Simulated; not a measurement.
## Denser forms of Cd4SeS3

The calculation used DFT PBE, scalar-relativistic, plane waves, PAW. All cells share a 420 eV cutoff and Γ-centred k meshes spaced about 0.3 Å⁻¹ or finer (0.25 for metals, 2π included). No spin polarisation.

These are static total energies at zero pressure. A is the lowest cell of a structure search over trial cells, no proven ground state; the others are further forms relaxed alike. Coordination counts S or Se atoms around Cd (for each partner element, those within 1.25 times its shortest distance or 1.15 times the sum of covalent radii, where it is the nearest in units of that sum or under 1.3).

```csv
form,structure,conventional cell,coordination,V (Å³/atom),E over A (meV/atom)
A,P6_3mc,"a = 8.483 Å, c = 6.911 Å",Cd 4,26.92,0
B,P3m1,"a = 4.241 Å, c = 13.828 Å",Cd 4,26.93,3
C,P-43m,a = 5.993 Å,Cd 4,26.91,2
D,I-42m,"a = 5.993 Å, c = 11.977 Å",Cd 4,26.89,1
E,I4/mmm,"a = 5.565 Å, c = 11.095 Å",Cd 6,21.47,144
```

Question: Which form overtakes A first under pressure, and at about what pressure, if compression is neglected?

Answer: With H = E + PV and fixed volumes, the enthalpies cross at P = ΔE/(V_A − V), and 1 eV/Å³ = 160.2 GPa. For E: 0.144 eV / 5.45 Å³ = 4.2 GPa. E comes first. B, C and D are not clearly denser than A, so pressure doesn't help them. The more open form is usually the softer one, so ΔV shrinks under load and the true crossing tends to lie higher; other dense phases may step in before it.

With atoms moved at random, A and D came back. B, C and E had no clear such test and can be saddle points. Some structure types and database cells were kept out of the candidates from the start, so a known form may be missing.

Time and hardware: 5 of the runs behind this (PBE cell relaxation; inputs of 8 to 16 atoms) took 32 s to 4.1 min of wall time each (median 60 s), on one thread of Intel Xeon 6975P-C (Granite Rapids). Launch command: `dft run input.yaml --threads 1 --pin off --max-ram 2560MiB --backend cpu --events-out ev --progress --plain --runs-dir out`. The hosts were shared, so the times are rough. The program was a development build.
